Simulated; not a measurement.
An ordered 4-atom cell of InBAs2 on the zincblende lattice (P-4m2), relaxed with r2SCAN in a plane-wave code. It is tetragonal, P-4m2 (No. 115); conventional cell a = 3.758 Å, c = 5.760 Å, 20.33 Å³ an atom. Around B lie 4 As at 2.19 Å; around As lie 2 B at 2.19 Å and 2 In at 2.57 Å; around In lie 4 As at 2.57 Å.

The axes x, y and z are those of this cell:
```
CELL_PARAMETERS angstrom
3.75787 0.00000 0.00000
0.00000 3.75787 0.00000
0.00000 0.00000 5.75974
ATOMIC_POSITIONS crystal
B 0.00000 0.00000 0.00000
As 0.00000 0.50000 0.19438
In 0.50000 0.50000 0.50000
As 0.50000 0.00000 0.80562
```

Unstrained: HSE06 gives a direct gap of 0.498 eV at Γ. Meshes: HSE06 6×6×4. Strains are changes of length per length, and xy shears are angles. After each strain the atoms were relaxed again with r2SCAN within the symmetry that the strain leaves, so tilts or polar shifts that break it weren't tested; points keep the names that they have in the unstrained zone. Values at 0 K without nuclear motion; spin polarisation is off, and the phase may be a hypothetical one.

Question: Estimate what biaxial -0.71 % in x and y, z held does to the gap.

Answer: HSE06: the gap goes from 0.498 to 0.523 eV (+0.025 eV); it turns from direct (Γ) to indirect (Γ → R); least and direct gap lie within 0.04 eV, so its kind isn't settled; with HSE06 the top three valence levels at Γ, grouped 2+1 from the top over 1159 meV, become 2+1 over 1228 meV.

Question: Estimate what xy shear, engineering strain (angle) -1.44 % does to the gap.

Answer: HSE06: the gap goes from 0.498 to 0.453 eV (-0.045 eV); with HSE06 the top three valence levels at Γ, grouped 2+1 from the top over 1159 meV, become 1+1+1 over 1204 meV.

Spin-orbit coupling is left out, which matters wherever the heavy atoms make up the band edges.

The meshes of the hybrids are coarse, so their gaps aren't converged to the digits shown.

The splittings at Γ are without spin-orbit coupling, which regroups them where it is of like size or larger.

Cost: 6 timed runs behind this (inputs of 4 atoms) took 7.4 s to 2.7 min of wall time each (median 66 s), on 2 to 4 threads of Intel Xeon Platinum 8488C (Sapphire Rapids), where recorded. For example: r2SCAN relaxation, 30 s on 2 threads; HSE06 single point (3 runs), 1.7 to 2.7 min each on 2 to 4 threads. Launch command of the longest: `dft run input.yaml --threads 2 --pin off --max-ram 2211MiB --backend cpu --events-out ev --progress --plain --runs-dir out`. The times give a sense of scale, and aren't a controlled comparison. Some hosts were shared, and the program was a development build.
